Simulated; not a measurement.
**Notes on LaCo$_{2}$B$_{2}$**

```
B Co La
1.0
     0.00000    3.73854    0.00000
     3.73854    0.00000    0.00000
     1.86927    1.86927   -5.08155
B Co La
2 2 1
Direct
  0.37500 0.37500 0.25000
  0.62500 0.62500 0.75000
  0.75000 0.25000 0.50000
  0.25000 0.75000 0.50000
  0.00000 0.00000 0.00000
```

Level: PBE, spin-orbit coupling; 420 eV; 6×6×6 Γ-centred mesh; fermi-dirac occupations (width 0.1 eV); the program, fixed geometry.

The state carries no moments; the state need not be the lowest.

(1) Is it stable against the elements?

(2) Is there a gap?

(3) Where is the largest force?

(4) Which element gives electrons and which takes them?

(5) Is the cell too large or too small?

Origin: a known structure type with other elements, at an estimated volume, so it need not be a known compound. Caveats: atoms or cell far from equilibrium; the SCF threshold is loose for a stress; f levels without a U or exact exchange are poorly placed.

## Answers

(1) -0.14 eV an atom against the elements' usual phases (free molecules for gases, crystals otherwise, with no correction for O₂ or N₂), so it is bound against them; other compounds may still compete. Relaxing would lower it.

(2) It is a metal, with about 3.7 states/eV a cell as the mean within 0.25 eV of the Fermi level, mostly Co d (65 %), B p (14 %) and La d (12 %).

(3) The largest is on B1 (and as large on other atoms): 2.45 eV/Å, components (0.00, 0.00, -2.45). It makes 56° with the line to a nearest neighbour, Co3 at 2.26 Å.

(4) Bader charges in e: La +1.50, Co -0.03, B -0.72. In the mean La gives up most and B takes most.

(5) The pressure is -17.1 GPa (compression positive), so with the atoms held at these fractions the cell would first shrink; the forces are large, so a full relaxation may end otherwise. The principal stresses -19.8, -15.8, -15.8 GPa differ, so its shape would change too.

Run time: the run behind this (5 atoms in its input) took 1.7 min on 2 threads (processor not recorded). The program was a development build.
